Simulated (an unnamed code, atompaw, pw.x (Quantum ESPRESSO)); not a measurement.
## From atom to crystal: PAW (atompaw) potential for H (Z = 1)

atompaw 4.2.0.5 input, output lines left out:

```
H 1
GGA-PBE scalarrelativistic loggrid 1500 logderivrange -2 5 176
1 0 0 0 0 0
1 0 1
0 0 0
v
1
1.35 1.30 1.25 0.70
y
1.45
n
y
0.15
y
0.45
n
custom rrkj gramschmidtortho sinc
bessel
1.35
1.35
1.10
1.35
```

Crystal test: bcc H in pw.x 7.5, no spin, 18³ k-points, Fermi–Dirac smearing 0.01 Ry, cutoffs 40/400 Ry. The reference is all-electron LAPW (unnamed code) with the same functional, mesh and smearing; V0 and B0 come from Birch–Murnaghan fits to the pressures at five volumes. Errors are pseudo minus all-electron; Δ is the rms difference of the E(V) curves that follow from these fits, minima aligned, over ±6 % about the mean V0. Mesh and smearing are coarse, so the numbers serve the comparison and aren't converged zero-temperature values; the lattice is a test structure that the element need not adopt.

```json
{"V (Å³/atom)": "2.881", "P all-electron (GPa)": "3.34", "P pseudo (GPa)": "4.00"}
{"V (Å³/atom)": "2.957", "P all-electron (GPa)": "0.38", "P pseudo (GPa)": "0.99"}
{"V (Å³/atom)": "3.033", "P all-electron (GPa)": "-2.27", "P pseudo (GPa)": "-1.70"}
{"V (Å³/atom)": "3.109", "P all-electron (GPa)": "-4.64", "P pseudo (GPa)": "-4.13"}
{"V (Å³/atom)": "3.185", "P all-electron (GPa)": "-6.78", "P pseudo (GPa)": "-6.30"}
```

All-electron: a0 = 1.811 Å (V0 = 2.97 Å³/atom), B0 = 107.8 GPa.

Pseudopotential: mean pressure error (GPa): +0.57; a0 (Å): 1.814; a0 error (%): +0.19; B0 error (%): +0.0; Δ (meV/atom): 0.4.

Task: At the middle volume, how do free energy and pressure move when the wave cutoff is lowered (ecutrho held at 400 Ry)?

Result:

```json
{"cutoff (Ry)": "18", "shift of F (meV/atom)": "+33.0", "shift of P (GPa)": "-5.28"}
{"cutoff (Ry)": "24", "shift of F (meV/atom)": "+6.0", "shift of P (GPa)": "-1.13"}
{"cutoff (Ry)": "32", "shift of F (meV/atom)": "+0.6", "shift of P (GPa)": "+0.02"}
```

The run at the middle volume (195 k-points, 7 iterations) took about 2.7 s on one core of a shared host (Intel(R) Xeon(R) Platinum 8559C, 192 threads, 1488 GiB, load 94).
